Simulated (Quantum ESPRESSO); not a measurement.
Crystal: NaHgH2.

```
Na Hg H
1.0
     2.85404    0.00000    0.00000
     0.00000    3.62297    0.00000
     0.00000    0.00000    5.56802
Na Hg H
1 1 2
Direct
  0.50000 0.50000 0.50000
  0.50000 0.00000 0.00000
  0.00000 0.00000 0.22173
  0.00000 0.00000 0.77827
```

The cell was built by a generator and needn't be a form met in nature.

Program: Quantum ESPRESSO 7.5. Alike in all runs: no spin polarisation; cell as given.

Q: Order these runs on this cell by their pressure, lowest first.
A. level PBEsol+D3; potentials or basis PseudoDojo 0.4 SR PBE stringent; k mesh 9 × 7 × 5, shifted; cutoff (eV) 1197; smearing cold 0.1 eV; dos occupations tetrahedra_opt; mixing beta 0.2; other keys kshift = 1 × 1 × 1; mixing_beta = 0.2
B. level PBE; potentials or basis SSSP 1.3 efficiency PBE; k mesh 9 × 7 × 5; cutoff (eV) 816; smearing fermi-dirac 0.05 eV; mixing beta 0.5
C. level PBE+rVV10; potentials or basis PseudoDojo 0.5 SR PBE standard; k mesh 9 × 7 × 5; cutoff (eV) 1197; smearing gaussian 0.2 eV; mixing beta 0.5; rVV10 parameter b 6.3

A: A (4.5 GPa), C (6.3 GPa), B (7.8 GPa).

Caveats: pairwise dispersion overbinds metals, which lowers pressure and volume (some runs); the potentials were made for another functional, which shifts forces and pressure (some runs); rVV10's parameter b was fitted to another functional (some runs).

Run times: 3 timed runs behind this (inputs of 4 atoms) took 59 s to 3.8 min of wall time each, on one thread of Intel Xeon Platinum 8488C (Sapphire Rapids). Of these: PBE single point, 59 s. The hosts were shared, so the times are rough.
